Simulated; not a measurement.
Computed with DFT PBE, scalar-relativistic, plane waves, PAW. All cells share a 420 eV cutoff and Γ-centred k meshes spaced at most about 0.3 Å⁻¹ (about 0.25 or finer for metals, 2π included). No spin polarisation.

Each guess is relaxed in cell and atoms at zero pressure, on a coarse mesh first where it starts far from rest and then on a converged one. The steps can't lower the symmetry of the start, but it can rise. Energies are static (0 K, no zero-point motion).

Two unrelaxed guesses for La4TaO:

A.

```yaml
crystal:
  lattice:
    - [6.13979, 0.00000, 0.00000]
    - [-3.06989, 5.31721, 0.00000]
    - [0.00000, 0.00000, 4.49087]
  atoms:
    - { symbol: La, position: [0.00000, 0.00000, 0.00000] }
    - { symbol: La, position: [0.33348, 0.16674, 0.50000] }
    - { symbol: La, position: [0.83326, 0.16674, 0.50000] }
    - { symbol: La, position: [0.83326, 0.66652, 0.50000] }
    - { symbol: Ta, position: [0.66667, 0.33333, 0.00000] }
    - { symbol: O, position: [0.33333, 0.66667, 0.00000] }
```

B.

```yaml
crystal:
  lattice:
    - [2.64740, -3.30270, 0.00000]
    - [2.64740, 3.30270, 0.00000]
    - [0.00000, 0.00000, 10.32231]
  atoms:
    - { symbol: La, position: [0.50000, 0.50000, 0.29731] }
    - { symbol: La, position: [0.50000, 0.50000, 0.70269] }
    - { symbol: La, position: [0.78601, 0.21399, 0.50000] }
    - { symbol: La, position: [0.21399, 0.78601, 0.50000] }
    - { symbol: Ta, position: [0.50000, 0.50000, 0.00000] }
    - { symbol: O, position: [0.00000, 0.00000, 0.00000] }
```

**Question.** Do they relax into the same structure? If not, which is lower?

**Answer.** No. B ends lower, by 136 meV/atom. A: P-6m2 at 24.4 Å³/atom → P-6m2 at 31.4 Å³/atom; B: Cmmm at 30.1 Å³/atom → Cmmm at 30.5 Å³/atom. The shortest distance is 3.06 Å (La–Ta) in the end of A and 2.59 Å (Ta–O) in the end of B. End of A. Conventional cell: a = 6.622 Å, c = 4.954 Å. La on a site of symmetry -6m2 is surrounded by 6 La at 3.20 Å, 3 O at 3.82 Å and 3 Ta at 3.82 Å; around Ta lie 6 La at 3.06 Å, 3 O at 3.82 Å and 3 La at 3.82 Å; around O lie 3 Ta at 3.82 Å, 3 La at 3.82 Å and 12 La at 4.14 Å (long contacts); 1 more site not described. End of B. Conventional cell: a = 5.189 Å, b = 6.089 Å, c = 11.567 Å. La on a site of symmetry mm2 has 1 Ta at 2.75 Å, 2 La at 3.44 Å, 2 O at 3.78 Å, 4 La at 4.00 Å, 2 O at 4.10 Å and 4 La at 4.25 Å; around Ta lie 2 O at 2.59 Å, 2 La at 2.75 Å and 2 O at 3.04 Å; around O lie 2 Ta at 2.59 Å and 2 Ta at 3.04 Å; 1 more site not described.

Ends held by symmetry can be saddle points. Neither end is the lowest form computed: that has space group P-3m1 (No. 164) and lies 1.20 eV/atom below the better end. Even the lowest of the cells shown lies +0.88 eV/atom against the elements. Spin–orbit coupling, which can matter for Ta, is left out. A magnetic state wasn't ruled out in cells without spin, among them Cmmm, P-6m2.

Some types were kept out of the candidates beforehand, so the set may lack a known form.
